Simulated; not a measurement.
Recipe of this trial structure of SnTe3: random cell by space group and Wyckoff sites (P4mm, No. 99). Its size is a rough estimate.

```
CELL_PARAMETERS angstrom
5.55271 0.00000 0.00000
0.00000 5.55271 0.00000
0.00000 0.00000 4.41428
ATOMIC_POSITIONS crystal
Sn 0.00000 0.00000 0.35179
Te 0.50000 0.00000 0.58004
Te 0.00000 0.50000 0.58004
Te 0.50000 0.50000 0.50670
```

These are results of DFT PBE, scalar-relativistic, plane waves, PAW, not measurements. Cutoff 420 eV, Gaussian smearing, Γ-centred meshes. Cell and atoms relax first on a coarse mesh, the cell is then made exact in the group found at 0.06 to 0.08 Å, and last on a converged mesh; the steps can't lower the symmetry of their start. No spin polarisation.

A guess keeps its type if space group and coordination stay and the shape of the cell changes little (axis ratios within about 15 %, angles within 6°); the volume may change.

Problem. Does this structure survive the relaxation?

Solution. It doesn't keep its type. The symmetry goes from P4mm (No. 99) to P4/mmm (No. 123). The volume per atom shrinks by 5.1 %, from 34.0 to 32.3 Å³. The shortest distance goes from 2.80 Å (Te–Te) to 3.16 Å (Sn–Sn and Te–Te). Counting neighbours within 15 % of an atom's shortest distance, the start has Sn 4, Te 4 and the end Sn 6, Te 6. In detail, at the end Sn has 2 Sn at 3.16 Å and 4 Te at 3.20 Å; Te on a site of symmetry mmm has 4 Te at 3.16–3.20 Å and 2 Sn at 3.20 Å; Te on a site of symmetry 4/mmm is surrounded by 6 Te at 3.16–3.20 Å.

```
CELL_PARAMETERS angstrom
6.39661 0.00000 0.00000
0.00000 6.39661 0.00000
0.00000 0.00000 3.15544
ATOMIC_POSITIONS crystal
Sn 0.00000 0.00000 0.50000
Te 0.50000 0.00000 0.50000
Te 0.00000 0.50000 0.50000
Te 0.50000 0.50000 0.50000
```

The last run used a 6×6×10 mesh (in the run's order of axes) for its 4-atom cell and Gaussian smearing of 0.10 eV. These runs have no spin–orbit coupling, which can matter for Te. Symmetry constrained the relaxation, so the result can be a saddle point. Another cell of the same search, in P4/mmm, lies 51 meV/atom lower, so this cell isn't the stable form at this level.

Run times: 3 of the runs behind this (PBE cell relaxation; inputs of 4 atoms) took 41 s to 2.8 min of wall time each, on one thread of Intel Xeon 6975P-C (Granite Rapids). Launch command: `dft run input.yaml --threads 1 --pin off --max-ram 2560MiB --backend cpu --events-out ev --progress --plain --runs-dir out`. The hosts were shared, so the times are rough. The program was a development build.
